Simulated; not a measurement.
**Two states of TiClO**

```xyz
6
Lattice="3.5920 0.0003 -0.0007 0.0003 3.3097 -0.0017 -0.0017 -0.0041 8.0951" Properties=species:S:1:pos:R:3 pbc="T T T"
Ti    0.9638    2.5273    1.0242
Ti    2.6222    0.8887    7.1716
O     0.9299    0.8555    7.7433
O     2.5579    2.6578    0.4286
Cl    0.9424    0.8269    2.8203
Cl    2.6591    2.4813    5.4493
```

The numbers come from plane-wave PAW DFT: r2SCAN, with U_eff = 6.0 eV on Ti d (atomic projectors), 500 eV, 5×5×3 (shifted by 0, 0, 0.5 steps) k points, gaussian occupations (width 0.0576 eV). Nothing was relaxed.

State A: Ti1 up, Ti2 down (collinear spin). State B: Ti1 up, Ti2 up (collinear spin).

Problem. Which state is lower, and how do they differ?

Solution. State B is lower by 1.1 meV an atom at zero smearing.

```csv
state,free energy (meV/atom),largest moment in a small sphere (μB),net moment (μB/cell),gap on mesh (eV),pressure (GPa),largest force (eV/Å)
A,1.1,0.64,0.00,3.95,22.1,5.60
B,0.0,0.65,2.00,3.61,22.1,5.59
```

Origin: a cell with some sites substituted, so it need not be a known compound. Caveats: an odd or shifted mesh can miss the band edges, so this level's true gap may be smaller; atoms or cell far from equilibrium.

Timing: of two timed runs behind this (inputs of 6 atoms), the shorter took 1.7 min of wall time and the longer 2.4 min, on one thread (processor not recorded). The program was a development build.
